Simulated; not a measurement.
**Relaxing YC2**

Level of theory: DFT PBE, scalar-relativistic, plane waves, PAW. Cutoff 420 eV, Γ-centred k mesh, Gaussian smearing, no spin polarisation in the final step.

YC2 was placed on the 2H molybdenite structure type (P6_3/mmc, No. 194), with Y in place of Mo, C in place of S, at a guessed volume.

```xyz
6
Lattice="2.8864 0.0000 0.0000 -1.4432 2.4997 0.0000 0.0000 0.0000 11.2267" Properties=species:S:1:pos:R:3 pbc="T T T"
Y     0.0000    1.6664    2.8067
Y     1.4432    0.8332    8.4200
C     0.0000    1.6664    7.0448
C     1.4432    0.8332    1.4314
C     0.0000    1.6664    9.7953
C     1.4432    0.8332    4.1820
```

Cell and atoms relax at zero pressure; the relaxation can't lower the symmetry of the start. After a coarse first stage the cell is made exact in the group found at 0.06 Å.

Formation energies are uncorrected and refer to the elements' standard structures at the same level.

Question: Which crystal results?

Answer: It keeps P6_3/mmc (No. 194), but not the shape of the type it started on. Conventional cell: a = 2.821 Å, c = 9.258 Å. Y has 8 C at 2.52–2.66 Å and 6 Y at 2.82 Å; C has 3 C at 1.68 Å.

```cif
data_structure
_symmetry_space_group_name_H-M 'P6_3/mmc'
_symmetry_Int_Tables_number 194
_cell_length_a 2.8211
_cell_length_b 2.8211
_cell_length_c 9.2580
_cell_angle_alpha 90.000
_cell_angle_beta 90.000
_cell_angle_gamma 120.000
_cell_volume 63.81
loop_
_atom_site_label
_atom_site_type_symbol
_atom_site_symmetry_multiplicity
_atom_site_Wyckoff_symbol
_atom_site_fract_x
_atom_site_fract_y
_atom_site_fract_z
_atom_site_occupancy
Y1 Y 2 c 0.33333 0.66667 0.25000 1
C1 C 4 f 0.33333 0.66667 0.52239 1
```

Question: What are its volume, energy, density and gap?

Answer: The volume per atom is 10.63 Å³, the density is 5.88 g/cm³ and the energy over the elements is 0.75 eV/atom. The gap on the 18×18×4 mesh is 0 eV (a metal).

The final run used a 18×18×4 mesh on its 6-atom cell and 0.10 eV smearing. The k mesh leaves about 4 meV/atom of noise in metals. Symmetry constrained the relaxation, so the result can be a saddle point. The steps took about 110 core-seconds in all.

Cost: 3 runs of about 1.8 core-minutes in all, on Arm Neoverse V2 (shared hosts).